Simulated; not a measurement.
# Guessed and relaxed cells of TaS2

Recipe of this trial structure of TaS2: sheets of the PdN2 type stacked in turn (Cmmm, No. 65) (elements of the layers in order: TaS2 (PdN2 type), TaS2 (PdN2 type)). A sheet's type names the database crystal that the layer was cut from.

start:

Space group Cmmm (No. 65). a = 7.153 Å, b = 7.560 Å, c = 4.219 Å, α = 90.00°, β = 90.00°, γ = 90.00°
```tsv
atom	site	symmetry	x	y	z
Ta	2a	mmm	0.0000	0.0000	0.0000
S	4g	2mm	0.3867	0.0000	0.0000
```

Level of theory: DFT PBE+D3(BJ), scalar-relativistic, plane waves, PAW. Cutoff 420 eV, Gaussian smearing, Γ-centred meshes. Cell and atoms relax first on a coarse mesh and then on a finer one. In between, the cell is made exact in the group found at 0.06 Å. In metals the finer mesh still leaves noise of several meV/atom or more. The steps can't lower the symmetry of their start. No spin polarisation.

end:

Space group P6/mmm (No. 191). a = 4.426 Å, b = 4.426 Å, c = 2.998 Å, α = 90.00°, β = 90.00°, γ = 120.00°
| atom | site | symmetry | x | y | z |
| --- | --- | --- | --- | --- | --- |
| Ta | 1a | 6/mmm | 0.0000 | 0.0000 | 0.0000 |
| S | 2c | -6m2 | 0.6667 | 0.3333 | 0.0000 |

The symmetry goes from Cmmm (No. 65) to P6/mmm (No. 191). The volume per atom shrinks by 55.4 %, from 38.0 to 17.0 Å³. The shortest distance goes from 1.62 Å (S–S) to 2.56 Å (Ta–S and S–S). The energy falls by about 3.3 eV/atom (the start's value is from the coarse mesh). The end is written in a standard setting, so origin, axes and order of atoms can differ from the start's.

```json
{"Volume per atom": "16.95 Å³", "Density": "8.00 g/cm³", "Energy over the elements": "−0.13 eV/atom", "Gap on the 12×12×16 mesh of the 3-atom cell": "0 eV (a metal)"}
```

Formation energies are uncorrected and refer to the elements' standard structures at the same level. A negative formation energy is needed for stability but isn't enough: competing phases decide.

The last run used Gaussian smearing of 0.10 eV. These runs have no spin–orbit coupling, which can matter for Ta. An odd number of electrons in the primitive cell allows no gap without spin; a larger cell or a magnetic state could open one. The cell is a metal run without spin; a magnetic state may lie lower. Symmetry constrained the relaxation, so the result can be a saddle point. In all, the 4 runs took 2.1 min on 1 thread of Arm Neoverse V2, with other jobs on the host.
